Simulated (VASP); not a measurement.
System: NiF₂, 6 atoms in the cell.

Level of theory: r²SCAN, plane waves, standard recommended PAW potentials in VASP 6.6.1.

Cutoff 680 eV; orbitals from an earlier step on the same cell; potentials Ni_pv F; PREC = Accurate; k-mesh 4×4×6 Γ-centred; Fermi–Dirac smearing of 0.05 eV; starting moments Ni1 2, Ni2 -2 μB.

```
Ni F
1.0
     4.65000    0.00000    0.00000
     0.00000    4.65000    0.00000
     0.00000    0.00000    3.08400
Ni F
2 4
Direct
  0.00000 0.00000 0.00000
  0.50000 0.50000 0.50000
  0.30400 0.30400 0.00000
  0.69600 0.69600 0.00000
  0.80400 0.19600 0.50000
  0.19600 0.80400 0.50000
```

Q: What pressure does the calculation give?

A: The pressure is -1.39 GPa, so at these settings the cell is stretched and would shrink.

Q: Which atom feels the largest force? Give all forces.

A: F3 and F4 and F5 and F6, 0.052 eV/Å each.

```json
{"atom": "Ni1", "Fx (eV/Å)": "0.000", "Fy (eV/Å)": "0.000", "Fz (eV/Å)": "0.000", "moment (μB)": "1.75"}
{"atom": "Ni2", "Fx (eV/Å)": "0.000", "Fy (eV/Å)": "0.000", "Fz (eV/Å)": "0.000", "moment (μB)": "-1.75"}
{"atom": "F3", "Fx (eV/Å)": "-0.037", "Fy (eV/Å)": "-0.037", "Fz (eV/Å)": "0.000", "moment (μB)": "-0.03"}
{"atom": "F4", "Fx (eV/Å)": "0.037", "Fy (eV/Å)": "0.037", "Fz (eV/Å)": "0.000", "moment (μB)": "-0.03"}
{"atom": "F5", "Fx (eV/Å)": "-0.037", "Fy (eV/Å)": "0.037", "Fz (eV/Å)": "0.000", "moment (μB)": "0.03"}
{"atom": "F6", "Fx (eV/Å)": "0.037", "Fy (eV/Å)": "-0.037", "Fz (eV/Å)": "0.000", "moment (μB)": "0.03"}
```
Site moments are counted near each atom and needn't add up to the net moment.

Q: What net moment does the cell keep?

A: 0.00 μB per cell.

Q: Metal or insulator on this mesh?

A: Gapped, with 3.00 eV between the highest filled and lowest empty level on the mesh.

VASP prints the stress at a fixed plane-wave basis, so it holds the Pulay stress of this cutoff.

A gap read on the mesh is an upper bound of this method's gap, since the mesh can miss a band edge. One magnetic order was tried; another may lie lower. Potentials made with PBE were used with another functional. Semilocal functionals give gaps that mostly lie well below measured ones.

The VASP run behind this (6 atoms in its input) needed 5 min of wall time on one MPI rank (processor not recorded). The command was `vasp_std`. The host was shared with other jobs, which can slow a run.
